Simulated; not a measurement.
Input

```yaml
crystal:
  lattice:
    - [4.280098483, 0.0, 0.0]
    - [-2.1400492415, 3.706674017, 0.0]
    - [0.0, 0.0, 2.6265779843]
  atoms:
    - { symbol: Rh, position: [1.0, 1.0, 0.0] }
    - { symbol: Rh, position: [0.3333333333, 0.6666666667, 0.5] }
    - { symbol: Rh, position: [0.6666666667, 0.3333333333, 0.5] }
hamiltonian:
  xc: pbe
  pseudopotentials:
    kind: paw
    paw:
      Rh: "pseudopotentials/Rh.paw"
basis:
  ecutwfc: 420
  fft_grid_basis: typed
kpoints:
  mp_grid: { grid: [11, 11, 16], shift: [0, 0, 0] }
magnetization:
  spin_polarized: false
scf:
  occupations: { method: fermi_dirac, width: 0.1 }
output:
  stress: true
```

and its output:

```
Engine: dft, x86_64-unknown-linux-gnu
Pseudopotentials: kind: paw
Pseudopotential: Rh, paw, valence charge 17, recommended cutoff 420 eV (normal) 
Functional definition: PBE
  parameter kappa = 0.804
  parameter beta = 0.06672455060314922
  exchange = pbe_x(kappa = kappa, mu = beta*pi^2/3)
  correlation = pbe_c(beta = beta)
Crystal: 3 atoms, lattice volume = 41.670 Å³
Basis set: ecut = 420 eV, 795 PW (Γ)
Bands: 31, of which v1, the nominal top of the filled ones, is band 26 counted from 1 (25 counted from 0)
Symmetry: 24 space group operations
Space group: P6/mmm (ITA 191), of the structure as read, at distance tolerance 3.5e-5 Å
k-points: 144 of 1936
Non-local potential: Rh, projectors of the file, l = 0: 3, l = 1: 2, l = 2: 2, l = 3: 1
PAW form: soft (Blöchl's): semilocal exchange-correlation on the pseudo side does not see the compensation charge
PAW one-centre angular grid: Rh, 590 points (default); XC on 64 Gauss nodes
Initial density: superposition of atomic densities (neutral atoms: chi_scale 0, normalization atom), corrected by the library's trained network
Initial wavefunctions: pseudopotential atomic-orbital guess
Functional: x = pbe(κ = 0.804, μ = 0.2195149727645171), c = pbe(β = 0.06672455060314922)
SCF iter   1: F=—  HF=-19208.029262 eV  |F-HF|=—  |Δ(HF+E_count)|=         —  Δρ=8.09e-3  dr2=9.36e-3  ethr=1.77e-3  ⟨swp⟩=5.2  Hψ=15564  notcnv=0
SCF iter   2: F=—  HF=-19208.032690 eV  |F-HF|=—  |Δ(HF+E_count)|=   3.43e-3  Δρ=4.58e-3  dr2=7.09e-3  ethr=1.84e-5  ⟨swp⟩=1.9  Hψ=6976  notcnv=0
SCF iter   3: F=—  HF=-19208.033149 eV  |F-HF|=—  |Δ(HF+E_count)|=   4.59e-4  Δρ=9.13e-4  dr2=3.99e-4  ethr=1.39e-5  ⟨swp⟩=1.0  Hψ=4464  notcnv=0
SCF iter   4: F=—  HF=-19208.033175 eV  |F-HF|=—  |Δ(HF+E_count)|=   2.56e-5  Δρ=2.72e-4  dr2=2.57e-5  ethr=7.83e-7  ⟨swp⟩=2.0  Hψ=7184  notcnv=0
SCF iter   5: F=—  HF=-19208.033169 eV  |F-HF|=—  |Δ(HF+E_count)|=   5.96e-6  Δρ=3.32e-5  dr2=1.74e-7  ethr=5.03e-8  ⟨swp⟩=2.3  Hψ=7113  notcnv=0
SCF iter   6: F=-19208.033169 eV  HF=-19208.033169 eV  |F-HF|=1.10e-8  |Δ(HF+E_count)|=   6.11e-8  Δρ=7.13e-6  dr2=1.50e-8  ethr=1.96e-10  ⟨swp⟩=4.0  Hψ=14645  notcnv=0
SCF 1 converged in 6 iterations: F = -19208.033169 eV  dr2 = 1.50e-8
SCF converged after 6 iterations
Free energy (F): -19208.033169 eV
Harris-Foulkes:  -19208.033169 eV  (|F-HF|=1.10e-8)
Internal energy: -19207.853816 eV  (E = F + TS)
E sigma→0 (E₀):  -19207.943493 eV
Entropy (-TS):   -0.179353 eV (-59.784 meV/atom)
Fermi energy:    22.145940 eV
--- Per-component energies (eV) ---
  E_band       = -266.312644
  E_kinetic    = 1722.219319
  E_local      = -4757.819914  (includes V_loc(G=0)·N_el)
  E_nonlocal   = 1065.716923
  E_hartree    = 1677.085819
  E_xc         = -666.010324
  E_vxc        = -836.136687  (∫ρ·V_xc dr)
  E_paw        = -10761.564036  (= ΣΔE_a)
  E_vpaw       = -814.469856  (= ΣTr[D̂ρ^β])
  E_aug_tail   = 0.002692  (compensation charges beyond the density's cutoff)
  E_ewald      = -7487.484295
  E_smearing   = -0.179353  (= −TS)
  E_closure    = -0.000000  (closes the sum)
  Σ components = -19208.033169   (vs F -19208.033169, Δ=0.00e0)
--- Stress (GPa, compression-positive) ---
       11.260188       0.000000       0.000000
        0.000000      11.260188       0.000000
        0.000000       0.000000       9.567735
  P = ⅓ Tr σ = 10.6960 GPa (106.960 kbar)
```

Cost: the PBE equation of state behind this (3 atoms in its input) took 13 s of wall time on one thread (processor not recorded). The program was a development build.
